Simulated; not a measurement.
The elements of this relaxed trial crystal are hidden behind letters.

```
lattice vectors (Å)
   4.2966    0.0000    0.0000
   0.0000    4.2966    0.0000
   0.0000    0.0000    4.2966
fractional positions
X 0.0000 0.0000 0.5000
X 0.5000 0.0000 0.0000
X 0.0000 0.5000 0.0000
Z 0.5000 0.5000 0.5000
Q 0.5000 0.5000 0.0000
Q 0.0000 0.5000 0.5000
Q 0.5000 0.0000 0.5000
Q 0.0000 0.0000 0.0000
```

Computed with DFT PBE, scalar-relativistic, plane waves, PAW. Plane waves to 420 eV, a 10×10×10 mesh through Γ for the 8-atom cell and 0.10 eV Gaussian smearing; no spin polarisation.

- Space group: Pm-3m (No. 221)
- Conventional cell: a = 4.297 Å
- Volume per atom: 9.91 Å³
- Density: 7.97 g/cm³
- Formation energy: −1.52 eV/atom
- Gap on the 10×10×10 mesh of the 8-atom cell: 0 eV (a metal)

Energies are uncorrected and count from the elements' standard states at the same level.

Question: X is a d-block element of period 4, Z is a d-block element of period 6 and Q is a p-block element of period 2. Which elements are they?

Answer: X = Ti, Z = Ta, Q = N, so the formula is TaTi3N4. Density times volume gives a mean mass of 7.97 × 9.91/1.6605 = 47.6 u per atom, and this set has 47.6 u. Ti is surrounded by 6 N at 2.15 Å, 4 Ta at 3.04 Å and 8 Ti at 3.04 Å; Ta is surrounded by 6 N at 2.15 Å and 12 Ti at 3.04 Å; N on a site of symmetry 4/mmm has 2 Ta at 2.15 Å and 4 Ti at 2.15 Å; 1 more site not described. Other sets within the hints have nearly the same mass, so mass alone doesn't settle it; this one was computed.

Spin–orbit coupling, which can matter for Ta, is left out. Symmetry constrained the relaxation, so the result can be a saddle point.

Wall-clock times with 8 atoms in the input, where recorded: PBE single point, 5.3 s; PBE cell relaxation (2 runs), 20 to 31 s each. They ran on one thread of Intel Xeon 6975P-C (Granite Rapids). Launch command: `dft run input.yaml --threads 1 --pin off --max-ram 2560MiB --backend cpu --events-out ev --progress --plain --runs-dir out`. Each time covers all that its run computed. The hosts were shared, so the times are rough. The program was a development build.
